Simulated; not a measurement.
**SeO₂: ¹⁷O NMR of the central transition**

Cell: a COD entry whose atoms were relaxed with PBE, the cell held.

Space group Pmc2_1 (No. 26); a = 5.0722, b = 4.4704, c = 7.5309 Å.

| site | Wyckoff | site symmetry | x | y | z |
| --- | --- | --- | --- | --- | --- |
| Se1 | 2b | m.. | 0.5000 | 0.2596 | 0.0027 |
| Se3 | 2a | m.. | 0.0000 | 0.1222 | 0.3754 |
| O5 | 4c | 1 | 0.2511 | 0.1609 | 0.8375 |
| O9 | 2b | m.. | 0.5000 | 0.6214 | 0.9653 |
| O11 | 2a | m.. | 0.0000 | 0.7442 | 0.6713 |

One atom of each set is listed.

The numbers come from a DFT calculation (r2SCAN, plane waves and PAW, scalar-relativistic, 500 eV cutoff, Γ-centred 5×5×3 k-points, Fermi–Dirac smearing 0.02 eV).

¹⁷O has I = 5/2 and Q = -25.58 mb (Pyykkö 2018); at 14.1 T its Larmor frequency is ν₀ = 81.4 MHz. Only the quadrupole interaction is simulated: positions count from each site's isotropic chemical shift, and J coupling is left out, as are shift anisotropy and dipolar coupling, which fast spinning averages.

Problem. Simulate the second-order pattern (fast magic-angle spinning, Gaussian broadening 0.8 kHz) of site O5 (2 Se at 1.82–1.83 Å, angle 123°).

Solution. The calculation gives C_Q = 9.22 MHz and η = 0.99, so ν_Q = 1.38 MHz and the centre of gravity lies at -102 ppm (-8.32 kHz).

offset (kHz), height and a bar:
```
   -19.36          0 
   -18.83          1 
   -18.30          6 ##
   -17.78         13 ####
   -17.25         15 #####
   -16.72         16 #####
   -16.20         16 #####
   -15.67         17 #####
   -15.14         17 #####
   -14.62         18 #####
   -14.09         19 ######
   -13.56         20 ######
   -13.04         21 ######
   -12.51         22 #######
   -11.98         24 #######
   -11.46         25 ########
   -10.93         30 #########
   -10.40         47 ##############
    -9.87         69 #####################
    -9.35         91 ###########################
    -8.82        100 ##############################
    -8.29         78 ########################
    -7.77         61 ##################
    -7.24         52 ################
    -6.71         46 ##############
    -6.19         42 ############
    -5.66         38 ############
    -5.13         36 ###########
    -4.61         34 ##########
    -4.08         32 #########
    -3.55         30 #########
    -3.03         29 #########
    -2.50         27 ########
    -1.97         26 ########
    -1.44         25 ########
    -0.92         24 #######
    -0.39         20 ######
     0.14          8 ##
     0.66          1 
     1.19          0
```

The largest force is 0.9 eV/Å, so the atoms aren't at the calculated equilibrium and relaxing them would move these values.

Time and hardware: the run behind this (12 atoms in its input) took 26 s on one thread of Intel Xeon 6975P-C (Granite Rapids). Command: `dft run input.yaml --threads 1 --pin off --max-ram 2560MiB --backend cpu --events-out ev --progress --plain --runs-dir out`. The host was shared with other jobs. The program was a development build.
